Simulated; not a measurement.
## Structure optimisation: manganese, A15

The calculation used DFT, r2SCAN, plane waves (500 eV) with PAW, scalar-relativistic. (PAW data from PBE, frozen cores regenerated.)

k-point mesh 6×6×6, Fermi-Dirac smearing 0.05 eV, starting moments 3.00 ×8 μB. Cell and atoms relax.

Starting structure:

```yaml
crystal:
  lattice:
    - [4.5467736727, 0.0, 0.0]
    - [0.0, 4.5467736727, 0.0]
    - [0.0, 0.0, 4.5467736727]
  atoms:
    - { symbol: Mn, position: [0.0, 0.0, 0.0], spin: 3.0 }
    - { symbol: Mn, position: [0.5, 0.5, 0.5], spin: 3.0 }
    - { symbol: Mn, position: [0.25, 0.0, 0.5], spin: 3.0 }
    - { symbol: Mn, position: [0.75, 0.0, 0.5], spin: 3.0 }
    - { symbol: Mn, position: [0.5, 0.25, 0.0], spin: 3.0 }
    - { symbol: Mn, position: [0.5, 0.75, 0.0], spin: 3.0 }
    - { symbol: Mn, position: [0.0, 0.5, 0.25], spin: 3.0 }
    - { symbol: Mn, position: [0.0, 0.5, 0.75], spin: 3.0 }
hamiltonian:
  xc: r2scan
  pseudopotentials:
    kind: paw
    paw:
      Mn: "pseudopotentials/Mn.paw"
basis:
  ecutwfc: 500
  fft_grid_basis: typed
kpoints:
  mp_grid: { grid: [6, 6, 6], shift: [0, 0, 0] }
magnetization:
  spin_polarized: true
scf:
  occupations: { method: fermi_dirac, width: 0.05 }
relax:
  max_steps: 60
  f_tol: 0.01
  cell: {}
```

Problem. What cell does the relaxation end in?

Solution. Pm-3n (spin ignored) with a = 4.445 Å; 10.98 Å³ per atom against 11.75 at the start (-6.5 %).

Problem. How much energy does the relaxation gain?

Solution. 32.3 meV per atom.

Path of the relaxation (the plane waves are chosen anew near the end, which can shift the energy a little):

| step | E − E(final) (meV/atom) | V (Å³/atom) | P (GPa) | max force (eV/Å) |
| --- | --- | --- | --- | --- |
| 0 | 32.33 | 11.750 | -12.45 | 0.000 |
| 1 | 4.17 | 11.248 | -5.02 | 0.000 |
| 2 | -0.16 | 10.933 | 0.96 | 0.000 |
| 3 | -0.28 | 10.983 | -0.05 | 0.000 |
| 4 | -0.28 | 10.980 | 0.00 | 0.000 |
| 5 | 0.00 | 10.980 | -0.04 | 0.000 |

Problem. Which magnetic state does it end in?

Solution. ferromagnetic, net 0.90 μB per atom; moments 2.26 ×2, 0.47 ×6 μB.

Time and hardware: the r2SCAN relaxation behind this (8 atoms in its input) needed 5.9 min of wall time on 2 threads (processor not recorded). The program was a development build.
